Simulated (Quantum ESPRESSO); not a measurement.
# CuO (Pm-3m) in Quantum ESPRESSO: notebook

The runs below take CuO through single point, with PBEsol, PBEsol+U.

Everything below comes from runs of Quantum ESPRESSO 7.5. Logs are shortened: lines on timing, memory, paths and dates and some standing lists are left out, and cuts for length are marked.

### 1 The structure

It takes space group Pm-3m (No. 221, cubic). The conventional cell has a = 2.553 Å, b = 2.553 Å, c = 2.553 Å, α = 90.00°, β = 90.00°, γ = 90.00°. Cu (site symmetry m-3m) is surrounded by 8 O at 2.21 Å. O (site symmetry m-3m) is surrounded by 8 Cu at 2.21 Å.

Measurements of this composition are mostly on another form, of space group No. 15.

### 2 Single point, PBEsol

pw.in reads:

```
&CONTROL
  calculation = 'scf'
  prefix = 'pwscf'
  outdir = './tmp'
  pseudo_dir = './pseudo'
  tprnfor = .true.
  tstress = .true.
  disk_io = 'nowf'
/
&SYSTEM
  ibrav = 0
  A = 2.55255061
  nat = 2
  ntyp = 2
  ecutwfc = 55
  ecutrho = 440
  nbnd = 15
  input_dft = 'pbesol'
  occupations = 'smearing'
  smearing = 'fd'
  degauss = 0.00367493
/
&ELECTRONS
  conv_thr = 4d-10
  electron_maxstep = 120
  mixing_beta = 0.5
/
ATOMIC_SPECIES
Cu    63.5460 Cu.paw.z_11.ld1.psl.v1.0.0-low.upf
O     15.9990 O.pbe-n-kjpaw_psl.0.1.UPF
CELL_PARAMETERS alat
   1.0000000000    0.0000000000    0.0000000000
   0.0000000000    1.0000000000    0.0000000000
   0.0000000000    0.0000000000    1.0000000000
ATOMIC_POSITIONS alat
Cu     0.0000000000    0.0000000000    0.0000000000
O      0.5000000000    0.5000000000    0.5000000000
K_POINTS automatic
10 10 10 0 0 0
```

Potentials or basis: SSSP 1.3 efficiency PBE.

Command:

```
> OMP_NUM_THREADS=1 pw.x -in pw.in > pw.out
```

pw.out:

```text
This program is part of the open-source Quantum ESPRESSO suite
     for quantum simulation of materials; please cite
         "P. Giannozzi et al., J. Phys.:Condens. Matter 21 395502 (2009);
         "P. Giannozzi et al., J. Phys.:Condens. Matter 29 465901 (2017);
         "P. Giannozzi et al., J. Chem. Phys. 152 154105 (2020);
     in publications or presentations arising from this work. More details at

     file Cu.paw.z_11.ld1.psl.v1.0.0-low.upf: wavefunction(s)  4S 3D renormalized
     file O.pbe-n-kjpaw_psl.0.1.UPF: wavefunction(s)  2P renormalized

     IMPORTANT: XC functional enforced from input :
     Exchange-correlation= PBESOL
                           (   1   4  10   8   0   0   0)
     Any further DFT definition will be discarded
     Please, verify this is what you really want

     Message from routine setup:
     using ibrav=0 with symmetry is DISCOURAGED, use correct ibrav instead

     G-vector sticks info
     --------------------
     sticks:   dense  smooth     PW     G-vecs:    dense   smooth      PW
     Sum         805     405    137                17461     6187    1213

     Using Slab Decomposition

     bravais-lattice index     =            0
     lattice parameter (alat)  =       4.8236  a.u.
     unit-cell volume          =     112.2328 (a.u.)^3
     number of atoms/cell      =            2
     number of atomic types    =            2
     number of electrons       =        17.00
     number of Kohn-Sham states=           15
     kinetic-energy cutoff     =      55.0000  Ry
     charge density cutoff     =     440.0000  Ry
     scf convergence threshold =      4.0E-10
     mixing beta               =       0.5000
     number of iterations used =            8  plain     mixing
     Exchange-correlation= PBESOL
                           (   1   4  10   8   0   0   0)

     celldm(1)=   4.823622  celldm(2)=   0.000000  celldm(3)=   0.000000
     celldm(4)=   0.000000  celldm(5)=   0.000000  celldm(6)=   0.000000

     crystal axes: (cart. coord. in units of alat)
               a(1) = (   1.000000   0.000000   0.000000 )
               a(2) = (   0.000000   1.000000   0.000000 )
               a(3) = (   0.000000   0.000000   1.000000 )

     reciprocal axes: (cart. coord. in units 2 pi/alat)
               b(1) = (  1.000000  0.000000  0.000000 )
               b(2) = (  0.000000  1.000000  0.000000 )
               b(3) = (  0.000000  0.000000  1.000000 )

     PseudoPot. # 1 for Cu read from file:
     Cu.paw.z_11.ld1.psl.v1.0.0-low.upf
     Pseudo is Projector augmented-wave + core cor, Zval = 11.0
     Generated using &quot;atomic&quot; code by A. Dal Corso  v.6.3MaX
     Shape of augmentation charge: PSQ
     Using radial grid of 1199 points,  6 beta functions with:
                l(1) =   0
                l(2) =   0
                l(3) =   1
                l(4) =   1
                l(5) =   2
                l(6) =   2
     Q(r) pseudized with 0 coefficients

     PseudoPot. # 2 for O  read from file:
     O.pbe-n-kjpaw_psl.0.1.UPF
     Pseudo is Projector augmented-wave + core cor, Zval =  6.0
     Generated using "atomic" code by A. Dal Corso  v.5.0.99 svn rev. 10869
     Shape of augmentation charge: BESSEL
     Using radial grid of 1095 points,  4 beta functions with:
                l(1) =   0
                l(2) =   0
                l(3) =   1
                l(4) =   1
     Q(r) pseudized with 0 coefficients

     atomic species   valence    mass     pseudopotential
     Cu               11.00    63.54600     Cu( 1.00)
     O                 6.00    15.99900     O ( 1.00)

     48 Sym. Ops., with inversion, found

   Cartesian axes

     site n.     atom                  positions (alat units)
         1        Cu     tau(   1) = (   0.0000000   0.0000000   0.0000000  )
         2        O      tau(   2) = (   0.5000000   0.5000000   0.5000000  )

     number of k points=    56  Fermi-Dirac smearing, width (Ry)=  0.0037
                       cart. coord. in units 2pi/alat
        k(    1) = (   0.0000000   0.0000000   0.0000000), wk =   0.0020000
        k(    2) = (   0.0000000   0.0000000   0.1000000), wk =   0.0120000
        k(    3) = (   0.0000000   0.0000000   0.2000000), wk =   0.0120000
        k(    4) = (   0.0000000   0.0000000   0.3000000), wk =   0.0120000
        k(    5) = (   0.0000000   0.0000000   0.4000000), wk =   0.0120000
        k(    6) = (   0.0000000   0.0000000  -0.5000000), wk =   0.0060000
[... 48 lines left out ...]
        k(   55) = (   0.4000000  -0.5000000  -0.5000000), wk =   0.0120000
        k(   56) = (  -0.5000000  -0.5000000  -0.5000000), wk =   0.0020000

     Dense  grid:    17461 G-vectors     FFT dimensions: (  36,  36,  36)

     Smooth grid:     6187 G-vectors     FFT dimensions: (  24,  24,  24)

     Initial potential from superposition of free atoms

     starting charge      16.9998, renormalised to      17.0000
[... 84 lines left out ...]
    11.9465  16.8114  26.5019  28.0726  31.2287  33.4657  36.5987

          k = 0.1000 0.1000 0.3000 (   769 PWs)   bands (ev):

    -6.4363   5.7791   8.5679   8.9941   9.4484  10.6544  10.9002  11.8069
    12.4924  17.9309  24.4649  28.2895  31.2527  32.1694  39.0045
[... 43 lines left out ...]
    -5.3912   5.4376   7.3328   9.5305   9.6137  10.4810  10.5107  11.3810
    12.5548  19.2340  22.6864  25.2539  31.7790  33.2297  37.2525

          k = 0.1000 0.4000 0.4000 (   775 PWs)   bands (ev):

    -5.2570   6.2178   6.6337   9.4359   9.7256  10.3918  10.5090  11.3609
    12.2864  18.6730  23.6561  24.4280  31.5157  34.1194  37.3139

          k = 0.1000 0.4000-0.5000 (   770 PWs)   bands (ev):

    -5.1504   6.1303   6.7038   9.5115   9.6408  10.3965  10.5150  11.3739
    12.1760  18.4243  23.6750  24.3788  31.2277  34.8859  37.2394

          k = 0.1000-0.5000-0.5000 (   760 PWs)   bands (ev):

    -5.0529   6.4504   6.4504   9.4089   9.6061  10.5280  10.5280  11.3807
    11.9724  18.0991  24.0879  24.0879  30.8742  36.6284  37.2743

          k = 0.2000 0.2000 0.2000 (   769 PWs)   bands (ev):

    -6.3030   7.5139   7.8254   7.8254  10.0098  10.0098  10.9195  11.8898
    11.8898  18.2343  26.3401  26.3401  29.7012  34.7328  34.7328

          k = 0.2000 0.2000 0.3000 (   772 PWs)   bands (ev):

    -5.9286   6.4415   7.7620   8.2724   9.8365  10.2955  10.7296  11.6705
    12.4199  18.8111  24.6905  25.8973  30.2301  33.3436  35.8817

          k = 0.2000 0.2000 0.4000 (   775 PWs)   bands (ev):

    -5.5898   5.4898   7.6963   8.8984   9.7688  10.4192  10.6005  11.5156
    12.8161  19.4373  22.9093  25.4185  31.3493  32.6603  36.2238
[... 18 lines left out ...]
    -5.1614   5.6425   7.1087   8.7825   9.9419  10.5175  10.5180  11.5259
    12.8521  19.3458  22.4775  23.8518  32.3035  32.8366  35.4675

          k = 0.2000 0.4000 0.4000 (   775 PWs)   bands (ev):

    -5.0162   6.2732   6.4733   8.4532   9.9619  10.6452  10.7970  11.5887
    12.6356  18.8607  22.8555  23.3367  32.0266  32.9553  36.1583

          k = 0.2000 0.4000-0.5000 (   772 PWs)   bands (ev):

    -4.9062   6.0898   6.5187   8.4533   9.9321  10.8481  10.8851  11.4864
    12.6138  18.6504  22.7753  23.0961  32.3859  32.8901  36.0540

          k = 0.2000-0.5000-0.5000 (   764 PWs)   bands (ev):

    -4.8025   6.2689   6.2689   8.3524   9.9131  11.0924  11.0924  11.3891
    12.4633  18.3211  22.8723  22.8723  32.1607  33.2806  36.3593

          k = 0.3000 0.3000 0.3000 (   768 PWs)   bands (ev):

    -5.2634   6.9149   6.9149   7.3530  10.3667  10.3667  10.4703  12.3094
    12.3094  19.1031  23.5938  23.5938  30.1475  34.6415  34.6415

          k = 0.3000 0.3000 0.4000 (   770 PWs)   bands (ev):

    -4.9713   6.1839   6.8160   7.6399  10.3810  10.5510  10.7787  11.9679
    12.7666  19.2395  22.5434  22.7103  30.8162  34.2309  35.0090

          k = 0.3000 0.3000-0.5000 (   764 PWs)   bands (ev):

    -4.8515   5.8676   6.7789   7.7891  10.3897  10.6373  11.0295  11.7013
    12.9545  19.3510  22.0310  22.3556  31.3707  34.1255  34.5392

          k = 0.3000 0.4000 0.4000 (   776 PWs)   bands (ev):

    -4.6899   6.2893   6.2976   7.2945  10.5227  10.9839  11.1096  12.1043
    12.7857  19.1190  21.7123  21.9549  30.5549  34.1301  35.5763

          k = 0.3000 0.4000-0.5000 (   770 PWs)   bands (ev):

    -4.5747   6.0224   6.3161   7.2525  10.5521  11.1126  11.5829  11.8362
    12.8765  19.0035  21.5221  21.5560  30.5029  33.9136  35.4625

          k = 0.3000-0.5000-0.5000 (   760 PWs)   bands (ev):

    -4.4615   6.0746   6.0746   7.1239  10.5857  11.3995  11.8694  11.8694
    12.7698  18.7103  21.3527  21.3527  30.1259  33.7935  35.9162

          k = 0.4000 0.4000 0.4000 (   762 PWs)   bands (ev):

    -4.3965   6.1688   6.1688   6.5368  11.0578  11.0578  11.6988  12.6966
    12.6966  19.3044  20.7719  20.7719  29.1162  35.3554  35.3563

          k = 0.4000 0.4000-0.5000 (   770 PWs)   bands (ev):

    -4.2759   5.9598   6.1222   6.4143  11.0778  11.2532  12.2703  12.3584
    12.9696  19.3049  20.2890  20.4801  28.5295  35.1631  35.3060

          k = 0.4000-0.5000-0.5000 (   756 PWs)   bands (ev):

    -4.1528   5.9347   5.9347   6.2202  11.1747  11.4081  12.6302  12.6302
    12.9298  19.2100  20.0384  20.0384  27.7422  35.1796  35.7633

          k =-0.5000-0.5000-0.5000 (   720 PWs)   bands (ev):

    -4.0251   5.8845   5.8845   5.8845  11.4115  11.4115  12.9792  12.9792
    12.9792  19.4885  19.4885  19.4885  26.7916  35.7322  35.7322

     the Fermi energy is    12.6009 ev

!    total energy              =    -251.45483109 Ry
     total all-electron energy =     -3457.181490 Ry
     estimated scf accuracy    <          2.5E-10 Ry
     smearing contrib. (-TS)   =      -0.00163705 Ry
     internal energy E=F+TS    =    -251.45319404 Ry

     The total energy is F=E-TS. E is the sum of the following terms:
     one-electron contribution =     -22.23819484 Ry
     hartree contribution      =      33.32139724 Ry
     xc contribution           =     -51.49260145 Ry
     ewald contribution        =    -114.29405149 Ry
     one-center paw contrib.   =     -96.74974350 Ry

     convergence has been achieved in   9 iterations

     Forces acting on atoms (cartesian axes, Ry/au):

     atom    1 type  1   force =     0.00000000    0.00000000    0.00000000
     atom    2 type  2   force =     0.00000000    0.00000000    0.00000000

     Total force =     0.000000     Total SCF correction =     0.000000

     Computing stress (Cartesian axis) and pressure

          total   stress  (Ry/bohr**3)                   (kbar)     P=       93.79
   0.00063760   0.00000000   0.00000000           93.79        0.00        0.00
   0.00000000   0.00063760   0.00000000            0.00       93.79        0.00
   0.00000000   0.00000000   0.00063760            0.00        0.00       93.79

=------------------------------------------------------------------------------=
   JOB DONE.
=------------------------------------------------------------------------------=
```

Wall time 23 s (1 thread of AMD EPYC, shared host); peak memory 0.11 GiB.

What came out:

* Free energy: -3421.2173 eV
* Pressure: 9.4 GPa
* Band gap on the k mesh: none (metal or under the smearing width)

Levels at points of the mesh, in eV from the Fermi level:
```tsv
k point	band 6	band 7	band 8	band 9	band 10	band 11	band 12	band 13
(0.00, 0.00, 0.00)	-2.14	-1.75	-1.75	-1.75	1.16	15.98	15.98	20.78
(0.00, 0.00, -0.50)	-1.67	-1.20	0.46	0.46	6.79	8.59	17.66	18.29
(0.00, -0.50, -0.50)	-2.28	-2.26	-1.22	-1.06	5.43	11.96	11.96	17.79
(-0.50, -0.50, -0.50)	-1.19	0.38	0.38	0.38	6.89	6.89	6.89	14.19
```

Caveat: the potentials were made for another functional, which shifts forces and pressure; an odd number of electrons without spin polarisation forces a metal; a magnetic or distorted state may lie lower; the run has no spin polarisation; semilocal functionals often make such compounds metallic where correlation or magnetic order opens a gap, which also shifts bond lengths. With open d or f shells a metallic result of PBEsol can be an artefact of self-interaction; +U or a hybrid may open a gap.

### 3 Single point, PBEsol+U

Edit pw.in of step 2 so:

```diff
@@ -16,3 +16,3 @@
   ecutrho = 440
-  nbnd = 15
+  nbnd = 18
   input_dft = 'pbesol'
@@ -25,3 +25,3 @@
   electron_maxstep = 120
-  mixing_beta = 0.5
+  mixing_beta = 0.3
 /
@@ -39 +39,3 @@
 10 10 10 0 0 0
+HUBBARD {ortho-atomic}
+U Cu-3d 1.0
```

Potentials or basis: SSSP 1.3 efficiency PBE.

Command:

```
> OMP_NUM_THREADS=1 pw.x -in pw.in > pw.out
```

Wall time 30 s (1 thread of AMD EPYC, shared host); peak memory 0.11 GiB.

It converged, with:

| Quantity | Value |
| --- | --- |
| Free energy | -3420.9667 eV |
| Pressure | 10.2 GPa |
| Band gap on the k mesh | none (metal or under the smearing width) |

Levels at points of the mesh, in eV from the Fermi level:
```
              k point  band 5  band 6  band 7  band 8  band 9  band 10  band 11  band 12  band 13  band 14
   (0.00, 0.00, 0.00)   -2.06   -2.06   -1.86   -1.86   -1.86     1.30    16.15    16.15    20.94    20.94
  (0.00, 0.00, -0.50)   -3.59   -1.79   -1.34    0.47    0.47     6.94     8.72    17.79    18.45    18.45
 (0.00, -0.50, -0.50)   -2.41   -2.41   -2.37   -1.40   -0.99     5.60    12.09    12.09    17.94    25.68
(-0.50, -0.50, -0.50)   -1.37   -1.37    0.37    0.37    0.37     7.06     7.06     7.06    14.39    23.26
```

Eigenvalues of the final occupation matrices:
| site | spin | trace | eigenvalues |
| --- | --- | --- | --- |
| Cu 1 3d | each | 4.74 | 0.92 0.92 0.92 0.99 0.99 |

Caveat: the potentials were made for another functional, which shifts forces and pressure; an odd number of electrons without spin polarisation forces a metal; a magnetic or distorted state may lie lower; the run has no spin polarisation; U without spin polarisation on a metal has little footing.

### 4 Single point, PBEsol+U

Edit pw.in of step 3 so:

```diff
@@ -40,2 +40,2 @@
 HUBBARD {ortho-atomic}
-U Cu-3d 1.0
+U Cu-3d 2.0
```

Command:

```
> OMP_NUM_THREADS=1 pw.x -in pw.in > pw.out
```

Run time: 33 s. Hardware: 1 thread of AMD EPYC, shared host; peak memory 0.11 GiB.

The run converged. Its results:

| Quantity | Value |
| --- | --- |
| Free energy | -3420.7267 eV |
| Pressure | 11.0 GPa |
| Band gap on the k mesh | none (metal or under the smearing width) |

Levels at points of the mesh, in eV from the Fermi level:
```csv
k point,band 7,band 8,band 9,band 10,band 11,band 12
"(0.00, 0.00, 0.00)",-1.98,-1.98,-1.98,1.45,16.32,16.32
"(0.00, 0.00, -0.50)",-1.48,0.48,0.48,7.09,8.85,17.91
"(0.00, -0.50, -0.50)",-2.48,-1.58,-0.92,5.77,12.23,12.23
"(-0.50, -0.50, -0.50)",0.35,0.35,0.35,7.22,7.22,7.22
```

Eigenvalues of the final occupation matrices:
```csv
site,spin,trace,eigenvalues
Cu 1 3d,each,4.75,0.93 0.93 0.93 0.99 0.99
```

Caveat: the potentials were made for another functional, which shifts forces and pressure; an odd number of electrons without spin polarisation forces a metal; a magnetic or distorted state may lie lower; the run has no spin polarisation; U without spin polarisation on a metal has little footing.

### 5 Single point, PBEsol+U

Edit pw.in of step 4 so:

```diff
@@ -40,2 +40,2 @@
 HUBBARD {ortho-atomic}
-U Cu-3d 2.0
+U Cu-3d 3.0
```

Command:

```
> OMP_NUM_THREADS=1 pw.x -in pw.in > pw.out
```

Run time: 31 s. Hardware: 1 thread of AMD EPYC, shared host; peak memory 0.11 GiB.

It converged, with:

* Free energy: -3420.4972 eV
* Pressure: 11.9 GPa
* Band gap on the k mesh: none (metal or under the smearing width)

Levels at points of the mesh, in eV from the Fermi level:
| k point | band 6 | band 7 | band 8 | band 9 | band 10 | band 11 | band 12 | band 13 |
| --- | --- | --- | --- | --- | --- | --- | --- | --- |
| (0.00, 0.00, 0.00) | -2.12 | -1.91 | -1.91 | -1.91 | 1.60 | 16.49 | 16.49 | 21.25 |
| (0.00, 0.00, -0.50) | -2.04 | -1.61 | 0.49 | 0.49 | 7.23 | 8.98 | 18.03 | 18.78 |
| (0.00, -0.50, -0.50) | -2.68 | -2.60 | -1.75 | -0.85 | 5.93 | 12.36 | 12.36 | 18.24 |
| (-0.50, -0.50, -0.50) | -1.72 | 0.34 | 0.34 | 0.34 | 7.39 | 7.39 | 7.39 | 14.78 |

Eigenvalues of the final occupation matrices:
```tsv
site	spin	trace	eigenvalues
Cu 1 3d	each	4.76	0.93 0.93 0.93 0.99 0.99
```

Caveat: the potentials were made for another functional, which shifts forces and pressure; an odd number of electrons without spin polarisation forces a metal; a magnetic or distorted state may lie lower; the run has no spin polarisation; U without spin polarisation on a metal has little footing.

### 6 Single point, PBEsol+U

Edit pw.in of step 5 so:

```diff
@@ -40,2 +40,2 @@
 HUBBARD {ortho-atomic}
-U Cu-3d 3.0
+U Cu-3d 4.0
```

Potentials or basis: SSSP 1.3 efficiency PBE.

Command:

```
> OMP_NUM_THREADS=1 pw.x -in pw.in > pw.out
```

It took 30 s on 1 thread of AMD EPYC, shared host; peak memory 0.12 GiB.

Results (log left out):

| Item | Value |
| --- | --- |
| Free energy | -3420.2782 eV |
| Pressure | 12.9 GPa |
| Band gap on the k mesh | none (metal or under the smearing width) |

Levels at points of the mesh, in eV from the Fermi level:
```tsv
k point	band 7	band 8	band 9	band 10	band 11	band 12
(0.00, 0.00, 0.00)	-1.84	-1.84	-1.84	1.74	16.66	16.66
(0.00, 0.00, -0.50)	-1.74	0.50	0.50	7.38	9.11	18.16
(0.00, -0.50, -0.50)	-2.73	-1.93	-0.79	6.10	12.50	12.50
(-0.50, -0.50, -0.50)	0.32	0.32	0.32	7.55	7.55	7.55
```

Eigenvalues of the final occupation matrices:
| site | spin | trace | eigenvalues |
| --- | --- | --- | --- |
| Cu 1 3d | each | 4.77 | 0.93 0.93 0.93 0.99 0.99 |

Caveat: the potentials were made for another functional, which shifts forces and pressure; an odd number of electrons without spin polarisation forces a metal; a magnetic or distorted state may lie lower; the run has no spin polarisation; U without spin polarisation on a metal has little footing.

### 7 The runs side by side

```csv
level,U,mixing beta,gap on the mesh (eV),pressure (GPa)
PBEsol,-,0.5,none,9.4
PBEsol+U,Cu d U = 1 eV,0.3,none,10.2
PBEsol+U,Cu d U = 2 eV,0.3,none,11.0
PBEsol+U,Cu d U = 3 eV,0.3,none,11.9
PBEsol+U,Cu d U = 4 eV,0.3,none,12.9
```

Alike in all rows: task single point; potentials or basis SSSP 1.3 efficiency PBE; no spin polarisation; cell as given; k mesh 10 × 10 × 10; cutoff (eV) 748; smearing fermi-dirac 0.05 eV.

Every run on the cell as given and a fine mesh finds a metal. The pressure there spans 9.4 GPa (PBEsol) to 12.9 GPa (PBEsol+U); a positive pressure means that this level wants a larger cell, a negative one a smaller.

Caveats: the potentials were made for another functional, which shifts forces and pressure; an odd number of electrons without spin polarisation forces a metal; a magnetic or distorted state may lie lower; the run has no spin polarisation; U without spin polarisation on a metal has little footing (some runs); semilocal functionals often make such compounds metallic where correlation or magnetic order opens a gap, which also shifts bond lengths (some runs).

Absolute energies hang on the potentials; compare differences alone.
